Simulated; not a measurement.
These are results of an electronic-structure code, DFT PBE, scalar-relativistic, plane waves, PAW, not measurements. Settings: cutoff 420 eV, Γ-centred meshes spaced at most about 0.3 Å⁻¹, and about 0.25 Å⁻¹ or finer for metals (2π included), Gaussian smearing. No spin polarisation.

All energies are static (0 K, no zero-point motion).

Two relaxed structures of BeRhS₃:

A.

```
CELL_PARAMETERS angstrom
3.23125 0.00000 0.00000
0.00000 3.23125 0.00000
0.00000 0.00000 8.75856
ATOMIC_POSITIONS crystal
Be 0.00000 0.00000 0.50000
Rh 0.50000 0.50000 0.50000
S 0.50000 0.50000 0.24219
S 0.50000 0.50000 0.75781
S 0.50000 0.50000 0.00000
```

B.

```
CELL_PARAMETERS angstrom
5.13762 0.00000 0.00000
-2.56881 4.44931 0.00000
0.00000 0.00000 4.26185
ATOMIC_POSITIONS crystal
Be 0.00000 0.00000 0.50000
Rh 0.00000 0.00000 0.00000
S 0.50000 0.00000 0.00000
S 0.00000 0.50000 0.00000
S 0.50000 0.50000 0.00000
```

Problem. Which is lower in energy, and by how much?

Solution. A is lower, by 0.31 eV/atom. A has space group P4/mmm (No. 123), 18.3 Å³/atom and no gap on its mesh; B has space group P6/mmm (No. 191), 19.5 Å³/atom and no gap. Counting S atoms around Be and Rh (those within 1.25 times the shortest such distance or 1.15 times the sum of covalent radii; the shortest distance is added where it is long for a bond), A has Be 8 from 3.2 Å, Rh 2 and B has Be 12 from 3.3 Å, Rh 6. A holds S–S units of three or more atoms (shortest 2.12 Å); in B the shortest S–S distance is 2.57 Å, near bonding range too. The denser one is the lower, and pressure would at first widen the difference. Even the lower one lies +0.38 eV/atom against the reference forms of the elements (uncorrected), so neither is stable at this level. Both come from invented guesses.

In P4/mmm, P6/mmm an odd number of electrons in the primitive cell allows no gap without spin; a larger cell or a magnetic state could open one. Cells relaxed within their symmetry can be saddle points.
